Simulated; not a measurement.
## Relaxing an invented TlCl structure

These are results of an electronic-structure code, DFT PBE, scalar-relativistic, plane waves, PAW, not measurements. Cutoff 420 eV, Gaussian smearing, Γ-centred meshes. Cell and atoms relax first on a coarse mesh, the cell is then made exact in the group found at 0.06 to 0.08 Å, and last on a converged mesh; the steps can't lower the symmetry of their start. No spin polarisation.

The guess for TlCl was made by a generator: species swapped into a database cell of TmZr (P-6m2, No. 187), with Tl on the Tm sites and Cl on the Zr sites. Lengths were set from tabulated atomic sizes, so they are only a guess.

```
Tl Cl
1.0
     3.87821    0.00000    0.00000
    -1.93910    3.35863    0.00000
     0.00000    0.00000    6.04217
Tl Cl
1 1
Direct
  0.33333 0.66667 0.50000
  0.00000 0.00000 0.00000
```

Energies over the elements count from the elements' standard structures at the same level (Cl₂ as a molecule), with no fitted energy shifts.

Question: Describe the relaxed structure.

Answer: The symmetry stays P-6m2 (No. 187). The end has the tungsten carbide type. The volume per atom shrinks by 12.4 %, from 39.4 to 34.5 Å³. The shortest distance goes from 3.76 Å (Tl–Cl) to 3.26 Å (Tl–Cl). The ratio c/a of the conventional cell changes by a factor of 0.59. Conventional cell: a = 4.427 Å, c = 4.061 Å. Tl has 6 Cl at 3.26 Å; Cl is surrounded by 6 Tl at 3.26 Å.

```cif
data_structure
_symmetry_space_group_name_H-M 'P-6m2'
_symmetry_Int_Tables_number 187
_cell_length_a 4.4271
_cell_length_b 4.4271
_cell_length_c 4.0609
_cell_angle_alpha 90.000
_cell_angle_beta 90.000
_cell_angle_gamma 120.000
_cell_volume 68.93
loop_
_atom_site_label
_atom_site_type_symbol
_atom_site_symmetry_multiplicity
_atom_site_Wyckoff_symbol
_atom_site_fract_x
_atom_site_fract_y
_atom_site_fract_z
_atom_site_occupancy
Tl1 Tl 1 b 0.00000 0.00000 0.50000 1
Cl1 Cl 1 e 0.66667 0.33333 0.00000 1
```

Question: Give its energy and gap.

Answer: The energy over the elements is −1.023 eV/atom and the gap on the 6×6×6 mesh of the 2-atom cell is 2.57 eV.

The last run used Gaussian smearing of 0.02 eV. These runs have no spin–orbit coupling, which can matter for Tl. Kohn–Sham gaps at this level usually fall short of measured ones. The missing spin–orbit coupling can work the other way here. Symmetry constrained the relaxation, so the result can be a saddle point. Another cell of the same search, in Fm-3m, lies 31 meV/atom lower, so this cell isn't the stable form at this level.

Time and hardware: 3 of the runs behind this (PBE cell relaxation; inputs of 2 atoms) took 7.1 to 11 s of wall time each, on one thread of Intel Xeon Platinum 8259CL (Skylake/Cascade Lake). Launch command: `dft run input.yaml --threads 1 --pin off --max-ram 2560MiB --backend cpu --events-out ev --progress --plain --runs-dir out`. The hosts were shared, and the program was a development build.
